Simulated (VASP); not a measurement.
# Y, equation of state: which settings are enough?

Y, P6_3/mmc (no. 194), 2 atoms in the cell. PBE; PAW potentials Y_sv (PBE set). VASP 6.6.1.

Wanted: equilibrium volume within 1 %; bulk modulus within 5 %.

What the run is for: equation of state.

The series start from Plane-wave cutoff (eV): 270; Smearing width (eV): 0.03; k-point mesh: 12 × 12 × 7; Volumes: 5 from 0.92 to 1.08; Precision mode (PREC): Accurate; Electronic threshold (eV): 1e-6; Aspherical gradient terms in the spheres (LASPH): yes; Start of each volume: each volume from scratch. Each series keeps the choices made before it, and each single choice may use up half of a tolerance. Times cover all steps of a run.

## Plane-wave cutoff (eV)

| Plane-wave cutoff (eV) | Equilibrium volume (Å³/atom) | Bulk modulus (GPa) |
|---|---|---|
| 160 | 32.97 | 48.98 |
| 200 | 32.87 | 41.01 |
| 240 | 32.87 | 40.61 |
| 270 | 32.84 | 40.15 |
| 310 | 32.86 | 40.14 |
| 360 | 32.84 | 40.47 |
| 430 | 32.84 | 40.49 |
| 540 | 32.83 | 40.54 |
| 600 (reference) | 32.83 | 40.54 |

## Smearing width (eV)

| Smearing width (eV) | Equilibrium volume (Å³/atom) | Bulk modulus (GPa) |
|---|---|---|
| 0.15 | 32.83 | 40.87 |
| 0.1 | 32.84 | 41.07 |
| 0.07 | 32.85 | 41.13 |
| 0.05 | 32.87 | 41.09 |
| 0.03 | 32.87 | 41.01 |
| 0.02 (reference) | 32.87 | 41.06 |

These runs use the 12 × 12 × 7 mesh, and narrower widths need denser meshes.

## k-point mesh

| k-point mesh | Equilibrium volume (Å³/atom) | Bulk modulus (GPa) |
|---|---|---|
| 4 × 4 × 2 | 33.36 | 40.19 |
| 5 × 5 × 3 | 32.9 | 38.89 |
| 6 × 6 × 4 | 32.8 | 40.98 |
| 8 × 8 × 4 | 32.86 | 41.12 |
| 10 × 10 × 5 | 32.83 | 40.58 |
| 12 × 12 × 7 | 32.83 | 40.87 |
| 14 × 14 × 8 (reference) | 32.83 | 40.57 |

## Volumes

| Volumes | Equilibrium volume (Å³/atom) | Bulk modulus (GPa) |
|---|---|---|
| 5 from 0.88 to 1.12 | 32.78 | 41.26 |
| 5 from 0.92 to 1.08 | 32.8 | 40.98 |
| 7 from 0.91 to 1.09 (reference) | 32.79 | 40.9 |

## Precision mode (PREC)

| Precision mode (PREC) | Equilibrium volume (Å³/atom) | Bulk modulus (GPa) | Time (s) |
|---|---|---|---|
| SingleN | 32.81 | 42.53 | 14 |
| Normal | 32.76 | 41.23 | 13 |
| Accurate (reference) | 32.78 | 41.26 | 15 |

## Electronic threshold (eV)

| Electronic threshold (eV) | Equilibrium volume (Å³/atom) | Bulk modulus (GPa) | Time (s) |
|---|---|---|---|
| 0.001 | 32.76 | 41.15 | 9.8 |
| 0.0001 | 32.76 | 41.23 | 11 |
| 1e-5 | 32.76 | 41.23 | 12 |
| 1e-6 | 32.76 | 41.23 | 13 |
| 1e-7 (reference) | 32.76 | 41.23 | 16 |

## Aspherical gradient terms in the spheres (LASPH)

| Aspherical gradient terms in the spheres (LASPH) | Equilibrium volume (Å³/atom) | Bulk modulus (GPa) | Time (s) |
|---|---|---|---|
| yes | 32.76 | 41.15 | 9.8 |
| no | 32.76 | 41.15 | 5.1 |

## Start of each volume

| Start of each volume | Equilibrium volume (Å³/atom) | Bulk modulus (GPa) | Time (s) |
|---|---|---|---|
| each volume from scratch | 32.76 | 41.15 | 5.1 |
| orbitals of the volume before (WAVECAR) | 32.76 | 41.13 | 4.7 |

## Question

The rows run from the loosest to the tightest (no order: aspherical gradient terms in the spheres, start of each volume). For each series: choose the loosest value from which every tighter one stays within half of the tolerance; where there is no order, keep the first row unless others stay within half of the tolerance and take at least 30 % less time, and then take the fastest.

## Answer

- Plane-wave cutoff (eV): 200
- Smearing width (eV): 0.15
- k-point mesh: 6 × 6 × 4
- Volumes: 5 from 0.88 to 1.12
- Precision mode (PREC): Normal
- Electronic threshold (eV): 0.001
- Aspherical gradient terms in the spheres (LASPH): no
- Start of each volume: each volume from scratch

## All choices together

| Input | Equilibrium volume (Å³/atom) | Bulk modulus (GPa) |
|---|---|---|
| the program's defaults (naive) | 32.83 | 32.38 |
| chosen settings | 32.76 | 41.15 |
| reference settings throughout | 32.77 | 40.56 |

The tolerance is met.

## The input

INCAR:
```
SYSTEM = Y
GGA = PE
ISMEAR = -1
SIGMA = 0.15
LWAVE = .False.
LCHARG = .False.
ISIF = 2
NSW = 0
PREC = Normal
LASPH = .False.
LREAL = .False.
ALGO = Normal
EDIFF = 0.001
NELM = 120
GGA_COMPAT = .False.
ENCUT = 200
KPAR = 4
```

KPOINTS:
```
Automatic mesh
0
Gamma
  6 6 4
  0 0 0
```

POSCAR.step1:
```
Y
1.0
    3.4952449573      0.0000000000      0.0000000000
   -1.7476224787      3.0269709255      0.0000000000
    0.0000000000      0.0000000000      5.4915421266
Y
2
Direct
    0.6666666667      0.3333333333      0.7500000000
    0.3333333333      0.6666666667      0.2500000000
```

POSCAR.step2:
```
Y
1.0
    3.5729423729      0.0000000000      0.0000000000
   -1.7864711865      3.0942588613      0.0000000000
    0.0000000000      0.0000000000      5.6136161546
Y
2
Direct
    0.6666666667      0.3333333333      0.7500000000
    0.3333333333      0.6666666667      0.2500000000
```

POSCAR.step3:
```
Y
1.0
    3.6474000000      0.0000000000      0.0000000000
   -1.8237000000      3.1587410578      0.0000000000
    0.0000000000      0.0000000000      5.7306000000
Y
2
Direct
    0.6666666667      0.3333333333      0.7500000000
    0.3333333333      0.6666666667      0.2500000000
```

POSCAR.step4:
```
Y
1.0
    3.7189358085      0.0000000000      0.0000000000
   -1.8594679043      3.2206928852      0.0000000000
    0.0000000000      0.0000000000      5.8429932402
Y
2
Direct
    0.6666666667      0.3333333333      0.7500000000
    0.3333333333      0.6666666667      0.2500000000
```

POSCAR.step5:
```
Y
1.0
    3.7878205974      0.0000000000      0.0000000000
   -1.8939102987      3.2803488624      0.0000000000
    0.0000000000      0.0000000000      5.9512213400
Y
2
Direct
    0.6666666667      0.3333333333      0.7500000000
    0.3333333333      0.6666666667      0.2500000000
```

Commands (each step's output is kept before the next begins):
```
cat potpaw_PBE.64/Y_sv/POTCAR > POTCAR
cp POSCAR.step1 POSCAR
mpirun -np 4 vasp_std > vasp.out
cp POSCAR.step2 POSCAR
mpirun -np 4 vasp_std > vasp.out
cp POSCAR.step3 POSCAR
mpirun -np 4 vasp_std > vasp.out
cp POSCAR.step4 POSCAR
mpirun -np 4 vasp_std > vasp.out
cp POSCAR.step5 POSCAR
mpirun -np 4 vasp_std > vasp.out
```

Limits: Every volume keeps the cell's shape and the atoms' fractional positions, so the modulus is that of a clamped cell, stiffer than the relaxed one, above all in layered crystals.

The chosen input took VASP 6.6.1 5.1 s on 4 cores (Intel Xeon 6975P-C (Granite Rapids)), a shared host.

## An input that fails: cutoff far too low, on coarse grids (PREC = Low)

The electronic steps end as usual, but the curve of energy over volume can't be fitted.

Changes against the starting input:
```
(all steps)
- PREC = Accurate
- NELM = 120
- ENCUT = 270
+ PREC = Low
+ NELM = 74
+ ENCUT = 120
```
